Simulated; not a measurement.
# Ag₈S₃, a cell with a point defect

```
CELL_PARAMETERS angstrom
4.31886 0.01619 -0.06577
0.02644 7.07307 -0.03040
-1.45793 -0.03915 7.99425
ATOMIC_POSITIONS crystal
Ag 0.74339 0.99653 0.32357
Ag 0.70874 0.49432 0.19976
Ag 0.26640 0.01362 0.73146
Ag 0.26445 0.46751 0.81402
Ag 0.25213 0.30176 0.43742
Ag 0.13099 0.81866 0.07697
Ag 0.74067 0.72466 0.57334
Ag 0.72523 0.19937 0.92740
S 0.34895 0.24388 0.12341
S 0.18461 0.74408 0.39485
S 0.87603 0.22721 0.66263
```

Single point with PBE, collinear spin. Cutoff 420 eV, PAW datasets, 4×3×3 (shifted by 0.5, 0.5, 0.5 steps) k mesh, fermi-dirac filling (width 0.0607 eV). The cell carries a charge of +2 e on a uniform background.

The state carries no moments; the state need not be the lowest.

**Question.** What do density and ELF say about some of the short contacts?

**Answer.** Ag–S at 2.25 Å: least valence density 0.71 e/Å³ and ELF 0.33 there. Ag–Ag at 2.64 Å: least valence density 0.32 e/Å³ and ELF 0.16 there. Both are smooth PAW fields, read partly inside the augmentation spheres.

**Question.** Is there a gap?

**Answer.** Counting bands on this mesh leaves a gap of 0.11 eV, but it is narrow, so a finer mesh and a narrower smearing would have to settle it.

**Question.** Which atom feels the largest force, and which way?

**Answer.** The largest is on S11: 1.98 eV/Å, components (-1.07, 1.26, -1.09). It makes 159° with the line to a nearest neighbour, Ag3 at 2.25 Å, pointing away from it.

Origin: a cell with a point defect, so it need not be a known compound. Caveats: the input typed no starting moments; the k mesh is coarse if the cell is a metal; atoms or cell far from equilibrium; charged cell with a uniform background; the gap is not wide against the smearing.

The run behind this (11 atoms in its input) took 27 s of wall time on 2 threads (processor not recorded). The program was a development build.
